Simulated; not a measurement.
The calculation used DFT PBE, scalar-relativistic, plane waves, PAW. The final run on the 12-atom cell used 420 eV, a Γ-centred 6×6×2 mesh, 0.02 eV smearing and no spin polarisation.

Formation energies are uncorrected and count from the elements' standard states at the same level.

Task: Propose a candidate for a trigonal semiconductor that holds S and 2 more elements, with a gap near 0.6 eV, a formation energy near −0.57 eV/atom and a density near 5.05 g/cm³, in a cell of 12 atoms. Its symmetry should be P3m1 (No. 156).

Result: Cd₅HgS₆, space group P3m1 (No. 156). Cd on its first site has 4 S at 2.57 Å; Cd on its second site is surrounded by 4 S at 2.57 Å; Hg has 4 S at 2.58–2.59 Å; S on its first site is surrounded by 4 Cd at 2.57 Å; 8 more sites not described.

```cif
data_structure
_symmetry_space_group_name_H-M 'P3m1'
_symmetry_Int_Tables_number 156
_cell_length_a 4.2048
_cell_length_b 4.2048
_cell_length_c 20.5213
_cell_angle_alpha 90.000
_cell_angle_beta 90.000
_cell_angle_gamma 120.000
_cell_volume 314.22
loop_
_atom_site_label
_atom_site_type_symbol
_atom_site_symmetry_multiplicity
_atom_site_Wyckoff_symbol
_atom_site_fract_x
_atom_site_fract_y
_atom_site_fract_z
_atom_site_occupancy
Cd1 Cd 1 b 0.33333 0.66667 0.99908 1
Cd2 Cd 1 b 0.33333 0.66667 0.66683 1
Cd3 Cd 1 c 0.66667 0.33333 0.16508 1
Cd4 Cd 1 c 0.66667 0.33333 0.50060 1
Cd5 Cd 1 c 0.66667 0.33333 0.83295 1
Hg1 Hg 1 b 0.33333 0.66667 0.33372 1
S1 S 1 b 0.33333 0.66667 0.12444 1
S2 S 1 b 0.33333 0.66667 0.46016 1
S3 S 1 b 0.33333 0.66667 0.79220 1
S4 S 1 c 0.66667 0.33333 0.29059 1
S5 S 1 c 0.66667 0.33333 0.62605 1
S6 S 1 c 0.66667 0.33333 0.95830 1
```

| Property | Result |
| --- | --- |
| Volume per atom | 26.19 Å³ |
| Density | 5.05 g/cm³ |
| Energy over the elements | −0.573 eV/atom |
| Gap on the 6×6×2 mesh of the 12-atom cell | 0.63 eV |

The cell was found from a structure generator's guess, not taken from experiment. Other answers may fit too; this one was computed.

These runs have no spin–orbit coupling, which can matter for Hg. Kohn–Sham gaps at this level usually fall short of measured ones. The missing spin–orbit coupling can work the other way here. The reference form of S is held partly by dispersion forces, which this level lacks. A later test with randomly moved atoms came back to the same energy, though modes that don't fit the test's cell weren't probed.

Wall time of the runs with 12 atoms in the input, where recorded: PBE single point, 26 s; PBE cell relaxation (2 runs), 2.2 to 4.5 min each. They ran on one thread of Intel Xeon at 2.5 GHz (Skylake/Cascade Lake). Launch command: `dft run input.yaml --threads 1 --pin off --max-ram 2560MiB --backend cpu --events-out ev --progress --plain --runs-dir out`. Each time covers all that its run computed. The hosts were shared, and the program was a development build.
